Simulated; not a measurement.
Y3GaN4, ordered on the wurtzite lattice (Pm) with 8 atoms a cell at its r2SCAN geometry, run in a PAW code at 2 levels of theory. Spin-unpolarised throughout. Whether this structure exists isn't addressed.

The HSE06 input:
```yaml
crystal:
  lattice:
    - [5.0624729835, 0.0, 0.0017039251]
    - [0.0, 3.7812433619, 0.0]
    - [0.0015832592, 0.0, 6.6603700355]
  atoms:
    - { symbol: Ga, position: [0.0119348886, 0.0, 0.6577310446] }
    - { symbol: "Y", position: [0.0420241469, 0.5, 0.1656969978] }
    - { symbol: "Y", position: [0.5431146667, 0.5, 0.824750211] }
    - { symbol: "Y", position: [0.5413238529, 0.0, 0.3480172915] }
    - { symbol: "N", position: [0.6313175465, 0.0, 0.6694465146] }
    - { symbol: "N", position: [0.5756994215, 0.5, 0.166172673] }
    - { symbol: "N", position: [0.0794408082, 0.5, 0.8106471489] }
    - { symbol: "N", position: [0.0751446685, 0.0, 0.3575381188] }
kpoints:
  mp_grid: { grid: [4, 4, 2] }
  band_path:
    path:
      - [0.0, 0.0, 0.0]
      - [0.0, -0.5, 0.0]
      - [0.0, -0.5, -0.5]
      - [0.0, 0.0, -0.5]
      - [-0.5, 0.0, -0.5]
      - [-0.5, -0.5, -0.5]
      - [-0.5, -0.5, 0.0]
      - [-0.5, 0.0, 0.0]
      - [0.0, 0.0, -0.002604]
    npoints: 1
hamiltonian:
  xc: hse06
scf:
  occupations: { method: fixed }
  n_extra_bands: 6
output:
  forces: true
  stress: true
  eigenvalues: true
```

Main results, then, where recorded, the levels near the gap in eV from the Fermi energy (columns number the bands from 0), one row a point of the path (Γ, Z, D, B, A, E, C₂, Y₂, (0, 0, -0.003)):
```
Crystal: 8 atoms, lattice volume = 127.496 Å³
Symmetry: 2 space group operations
Space group: Pm (ITA 6)
```
```
Basis set: ecut = 420 eV, 2503 PW (Γ)
k-points: 18 of 32 (time reversal used)
Exchange kernel: α = 0.2500, screened, ω = 0.2079 Å⁻¹, Wigner–Seitz truncation, v(0) = 1026.8922 eV·Å³, q-mesh 4×4×2
hybrid outer 1: dexx = +4.088e-2 eV, tail = 7.04e-5 eV
hybrid outer 2: dexx = +1.629e-6 eV, tail = 3.52e-8 eV, Δε = 1.77e-3 eV, ΔF = 3.86e-3 eV/Å
hybrid SCF converged: 2 outer / 15 inner (+5 warm-up)
Free energy (F): -16882.155280 eV
Fermi energy:    8.658807 eV
--- Forces (eV/Å), atoms counted from 1 ---
  atom   1  Ga    -0.04590      0.00000      0.01605
  atom   2  Y     -0.02625      0.00000      0.02885
  atom   3  Y       0.02909      0.00000    -0.01158
  atom   4  Y       0.02125      0.00000      0.01137
  atom   5  N     -0.09377      0.00000    -0.01797
  atom   6  N       0.01313      0.00000      0.00975
  atom   7  N       0.05143      0.00000      0.03247
  atom   8  N       0.05097      0.00000    -0.06911
--- Stress (GPa, compression-positive) ---
       -1.037002       0.000000      -0.040933
        0.000000      -0.958748       0.000000
       -0.040933       0.000000      -1.024236
  P = ⅓ Tr σ = -1.0067 GPa (-10.067 kbar)
```
```tsv
band_29	band_30	band_31	band_32	band_33	band_34	band_35
-1.305	-0.773	-0.534	0.000	2.167	4.205	4.370
-0.956	-0.679	-0.651	-0.522	3.276	3.525	4.079
-0.968	-0.576	-0.540	-0.344	3.819	3.837	3.878
-1.303	-0.700	-0.600	-0.219	3.148	4.321	4.374
-1.483	-1.443	-0.802	-0.777	3.899	4.897	5.590
-1.005	-0.651	-0.527	-0.431	3.713	4.811	4.898
-1.367	-0.933	-0.781	-0.480	4.382	4.397	4.756
-1.647	-1.633	-0.758	-0.535	3.322	4.745	5.395
-1.305	-0.773	-0.534	0.000	2.167	4.205	4.370
```

The HSE06 gap is direct at Γ: 2.17 eV.

PBE0. Against the first input these blocks differ (the band path and keys that only write files left aside):
```yaml
hamiltonian:
  xc: pbe0
```

```
Basis set: ecut = 420 eV, 2503 PW (Γ)
k-points: 18 of 32 (time reversal used)
hybrid outer 1: dexx = +5.789e-2 eV, tail = 9.46e-5 eV
hybrid outer 2: dexx = +4.073e-6 eV, tail = 5.05e-8 eV, Δε = 1.98e-3 eV, ΔF = 2.69e-3 eV/Å
hybrid SCF converged: 2 outer / 15 inner (+5 warm-up)
Free energy (F): -16881.736473 eV
Fermi energy:    8.298178 eV
--- Forces (eV/Å), atoms counted from 1 ---
  atom   1  Ga    -0.05962      0.00000      0.01192
  atom   2  Y     -0.02331      0.00000      0.02742
  atom   3  Y       0.03272      0.00000    -0.01358
  atom   4  Y       0.02508      0.00000      0.01476
  atom   5  N     -0.08513      0.00000    -0.01847
  atom   6  N       0.00928      0.00000      0.00900
  atom   7  N       0.05098      0.00000      0.02682
  atom   8  N       0.04998      0.00000    -0.05808
--- Stress (GPa, compression-positive) ---
       -1.043282       0.000000      -0.040796
        0.000000      -0.953880       0.000000
       -0.040796       0.000000      -1.015236
  P = ⅓ Tr σ = -1.0041 GPa (-10.041 kbar)
```
```tsv
band_29	band_30	band_31	band_32	band_33	band_34	band_35
-1.330	-0.790	-0.548	0.000	2.840	4.926	5.101
-0.976	-0.697	-0.669	-0.540	3.987	4.234	4.794
-0.996	-0.592	-0.558	-0.359	4.542	4.556	4.585
-1.330	-0.707	-0.608	-0.229	3.850	5.052	5.093
-1.514	-1.470	-0.822	-0.792	4.602	5.620	6.309
-1.032	-0.677	-0.540	-0.451	4.415	5.527	5.620
-1.395	-0.967	-0.802	-0.497	5.101	5.113	5.476
-1.683	-1.658	-0.779	-0.554	4.021	5.462	6.101
-1.330	-0.790	-0.548	0.000	2.840	4.926	5.101
```

With PBE0 the gap is 2.84 eV and direct, at Γ. With the atoms held, the mean pressure is -1.0 GPa (compression positive). (The program warns that its thresholds are loose for a hybrid's stress.)

Totals of different functionals can't be compared.

The meshes of the hybrids are coarse, so their gaps aren't converged to the digits shown.

Wall-clock times with 8 atoms in the input: PBE band structure, 21 s; r2SCAN relaxation, 75 s; PBE relaxation, 82 s; PBE0 single point, 1.8 min; HSE06 single point, 1.8 min. They ran on 4 threads of Arm Neoverse V1. Launch command: `dft run input.yaml --threads 4 --pin off --max-ram 6451MiB --backend cpu --events-out ev --progress --plain --runs-dir out`. The times give a sense of scale, and aren't a controlled comparison. The hosts were shared with other jobs. The program was a development build.
